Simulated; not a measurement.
The elements of this relaxed trial crystal are hidden behind letters.

```
lattice vectors (Å)
   3.6501    0.0000    0.0000
   0.0000    4.0474    0.0000
   0.0000    0.0000    4.2058
fractional positions
X 0.5000 0.5000 0.0000
Z 0.0000 0.0000 0.5000
Q 0.0000 0.5000 0.0000
```

Level of theory: DFT PBE, scalar-relativistic, plane waves, PAW. Plane waves to 420 eV, a 14×12×10 mesh through Γ for the 3-atom cell and 0.10 eV Gaussian smearing; no spin polarisation.

```
Space group                                 : Pmmm (No. 47)
Conventional cell                           : a = 3.650 Å, b = 4.047 Å, c = 4.206 Å
Volume per atom                             : 20.71 Å³
Density                                     : 5.24 g/cm³
Energy over the elements                    : −0.44 eV/atom
Gap on the 14×12×10 mesh of the 3-atom cell : 0 eV (a metal)
```

Energies are uncorrected and count from the elements' standard states at the same level.

**Question.** X is a d-block element of period 4, Z is a p-block element of period 5 and Q is a p-block element of period 2. Which elements are they?

**Answer.** X = Zn, Z = In, Q = O, so the formula is ZnInO. Density times volume gives a mean mass of 5.24 × 20.71/1.6605 = 65.4 u per atom, and this set has 65.4 u. Zn has 2 O at 1.83 Å, 8 In at 3.44 Å, 2 Zn at 3.65 Å and 4 Zn at 4.05–4.21 Å; In has 4 O at 2.92 Å, 8 Zn at 3.44 Å, 2 In at 3.65 Å and 4 In at 4.05–4.21 Å; O has 2 Zn at 1.83 Å and 4 In at 2.92 Å. Other sets within the hints have nearly the same mass, so mass alone doesn't settle it; this one was computed.

An odd number of electrons in the primitive cell allows no gap without spin; a larger cell or a magnetic state could open one. Symmetry constrained the relaxation, so the result can be a saddle point. Another cell of ZnInO relaxed alike, in P4/nmm, lies 272 meV/atom lower, so this cell isn't the stable form at this level.

Wall time of the runs, where recorded: PBE single point (3 runs, 3 atoms), 5.3 to 23 s each; PBE cell relaxation (4 runs, 3 to 6 atoms), 19 s to 15 min each. They ran on one thread of Intel Xeon at 2.5 GHz (Skylake/Cascade Lake). Launch command: `dft run input.yaml --threads 1 --pin off --max-ram 2560MiB --backend cpu --events-out ev --progress --plain --runs-dir out`. This isn't a like-for-like benchmark. The hosts were shared with other jobs. The program was a development build.
